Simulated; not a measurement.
# SnS2 under strain: ³³S NMR of the central transition

Cell: a COD entry, relaxed with PBE at fixed cell and then changed (z stretched by 3 %, ions relaxed).

```
Sn S
1.0
     3.60500    0.00000    0.00000
    -1.80250    3.12202    0.00000
     0.00000    0.00000    5.62380
Sn S
1 2
Direct
  0.00000 0.00000 0.00000
  0.66667 0.33333 0.73531
  0.33333 0.66667 0.26469
```

Sites (sets of like atoms) are named by element and the number of their first atom in this list.

The numbers come from a DFT calculation (PBE, plane waves and PAW, scalar-relativistic, 420 eV cutoff, Γ-centred 14×14×8 k-points, Fermi–Dirac smearing 0.02 eV).

³³S has I = 3/2 and Q = -69.40 mb (Pyykkö 2018); at 14.1 T its Larmor frequency is ν₀ = 46.1 MHz. Only the quadrupole interaction is simulated: positions count from each site's isotropic chemical shift, and shift anisotropy, dipolar and J coupling are left out.

Simulated pattern of one S site (static powder, Gaussian broadening 4 kHz):

offset (kHz), height and a bar:
```
   -60.74          0 
   -58.24         12 ###
   -55.74         69 #####################
   -53.25        100 ##############################
   -50.75         72 ######################
   -48.25         55 #################
   -45.76         47 ##############
   -43.26         42 ############
   -40.76         38 ###########
   -38.27         36 ###########
   -35.77         34 ##########
   -33.27         32 ##########
   -30.78         31 #########
   -28.28         30 #########
   -25.78         29 #########
   -23.29         29 #########
   -20.79         28 ########
   -18.29         27 ########
   -15.80         27 ########
   -13.30         27 ########
   -10.80         27 ########
    -8.31         27 ########
    -5.81         26 ########
    -3.31         27 ########
    -0.82         25 #######
     1.68         22 ######
     4.18         21 ######
     6.67         22 #######
     9.17         23 #######
    11.67         24 #######
    14.16         25 ########
    16.66         27 ########
    19.15         30 #########
    21.65         33 ##########
    24.15         39 ############
    26.64         51 ###############
    29.14         71 #####################
    31.64         49 ###############
    34.13          8 ##
    36.63          0
```

Q: Which |C_Q| and η does the pattern imply?

A: The pattern spans 86.1 kHz before broadening and its centre of gravity is at -16.5 kHz, which fixes P_Q; the places of the horns and steps fix η. That gives P_Q = 5.52 MHz, |C_Q| = 5.52 MHz and η = 0.00. The sign of C_Q can't be read from the pattern.

An axis of threefold or higher order runs through S, so V_zz lies along it and η is zero.

Without spin–orbit coupling (the program notes it for Sn) the gradients can shift by some per cent, and by up to a factor of two, as the program warns. At this changed cell the PBE pressure is 6 GPa.

Cost: the run behind this (3 atoms in its input) took 14 s of wall time on one thread of Intel Xeon 6975P-C (Granite Rapids), with a peak memory of 0.56 GiB. The command was `dft run input.yaml --threads 1 --pin off --max-ram 3072MiB --backend cpu --events-out ev --progress --plain --runs-dir out`. The host was shared, and the program was a development build.
